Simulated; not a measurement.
Method: DFT PBE, scalar-relativistic, plane waves, PAW. Settings: cutoff 420 eV, Γ-centred meshes spaced at most about 0.3 Å⁻¹ (2π included), Gaussian smearing. No spin polarisation.

Temperature and zero-point effects are left out.

Two relaxed structures of Lu₃AlN₄:

A.

```
Lu Al N
1.0
    -2.34228    2.34228    4.56410
     2.34228   -2.34228    4.56410
     2.34228    2.34228   -4.56410
Lu Al N
3 1 4
Cartesian
  0.0000 0.0000 4.5641
  2.3423 0.0000 2.2820
  0.0000 2.3423 2.2820
  0.0000 0.0000 0.0000
  2.3423 0.0000 0.0000
  0.0000 0.0000 6.9997
  0.0000 2.3423 0.0000
  0.0000 0.0000 2.1285
```

B.

```
Lu Al N
1.0
     1.63686    0.94504   10.58061
    -1.63686    0.94504   10.58061
     0.00000   -1.89009   10.58061
Lu Al N
3 1 4
Cartesian
  0.0000 0.0000 15.8709
  0.0000 0.0000 23.6631
  0.0000 0.0000 8.0787
  0.0000 0.0000 0.0000
  0.0000 0.0000 27.8436
  0.0000 0.0000 3.8982
  0.0000 0.0000 11.7028
  0.0000 0.0000 20.0391
```

Question: Which placement of the atoms is lower in energy, and by how much?

Answer: B is lower, by 71 meV/atom. The two share one framework of sites and differ in which element sits where. A has Lu and Al ordered on rock salt sites, space group I4/mmm (No. 139), 12.5 Å³/atom and a gap of 0.34 eV on its mesh; B has Lu and Al ordered on rock salt sites, space group R-3m (No. 166), 12.3 Å³/atom and a gap of 0.20 eV. Counting N atoms around Al and Lu (those within 1.25 times the shortest such distance or 1.15 times the sum of covalent radii; a plus sign parts nearer from farther groups), A has Lu 6, Al 2+4 and B has Lu 6, Al 6. In A, Lu on a site of symmetry 4/mmm has 6 N at 2.34–2.44 Å, 8 Lu at 3.27 Å and 4 Al at 3.31 Å; Al has 2 N at 2.13 Å, 4 N at 2.34 Å and 12 Lu at 3.27–3.31 Å; N on a site of symmetry mmm is surrounded by 4 Lu at 2.28–2.34 Å and 2 Al at 2.34 Å; 2 more sites not described. In B, Lu on a site of symmetry -3m is surrounded by 6 N at 2.35 Å; Al has 6 N at 2.20 Å and 6 Lu at 3.14 Å; N on its first site has 6 Lu at 2.35 Å; 2 more sites not described. Both come from invented guesses.

Kohn–Sham gaps at this level usually fall short of measured ones. Cells relaxed within their symmetry can be saddle points.
